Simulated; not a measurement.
This input for LaF₃ was spoiled on purpose:

```yaml
crystal:
  lattice:
    - [4.159057445391, 0.0, 0.0]
    - [-2.079528722696, 3.601849403508, 0.0]
    - [0.0, 0.0, 7.340985657]
  atoms:
    - { symbol: La, position: [0.3333333333333, 0.6666666666667, 0.25] }
    - { symbol: La, position: [0.6666666666667, 0.3333333333333, 0.75] }
    - { symbol: F, position: [0.0, 0.0, 0.25] }
    - { symbol: F, position: [0.0, 0.0, 0.75] }
    - { symbol: F, position: [0.3333333333333, 0.6666666666667, 0.5800249448] }
    - { symbol: F, position: [0.6666666666667, 0.3333333333333, 0.0800249448] }
    - { symbol: F, position: [0.6666666666667, 0.3333333333333, 0.4199750552] }
    - { symbol: F, position: [0.3333333333333, 0.6666666666667, 0.9199750552] }
basis:
  ecutwfc: 500
  ecutrho_ratio: 4
kpoints:
  mp_grid: { grid: [6, 6, 4] }
hamiltonian:
  xc: scan0x
scf:
  occupations: { method: gaussian, width: 0.05 }
  max_iter: 60
output:
  forces: true
  stress: true
```

Launched as:
```sh
dft run input.yaml --threads 4 --pin off --max-ram 8192MiB --backend cpu --events-out ev --progress --plain --runs-dir out
```

Problem. What is wrong with it?

Solution. An unknown functional. Against the sound input: hamiltonian.xc: "r2scan" → "scan0x" (the cap on iterations is only a precaution).

What the program printed:

```
Error: YAML parse error: error: line 21 column 7: hamiltonian.xc: unknown variant `scan0x`, expected one of `lda`, `lda-pw`, `pw92`, `pbe`, `pbesol`, `rpbe`, `revpbe`, `blyp`, `pbe0`, `revpbe0`, `b3lyp`, `b3lyp5`, `hse06`, `wpbeh`, `hiss`, `lc_wpbe`, `cam_b3lyp`, `hf`, `r2scan`, `r2scanh`, `r2scan0`, `r2scan50`
  --> <input>:21:7
   |
```

The input was refused before any iteration. Cost: 0.02 s on 4 threads of Intel(R) Xeon(R) Platinum 8375C CPU @ 2.90GHz (Ice Lake), with other jobs on the host, peak memory 0.029 GiB. The run before the change (r²SCAN, 500 eV, 6×6×4 mesh) gave:

```tsv
run	P (GPa)	gap on the mesh (eV)	cell moment (μB)	largest force component (eV/Å)
sound	0.0	6.76	–	0.001
```

The start was a prototype's sites filled with these elements; the Crystallography Open Database holds the compound in this structure.

Of that run: Semilocal functionals underestimate band gaps, commonly by a third or more.
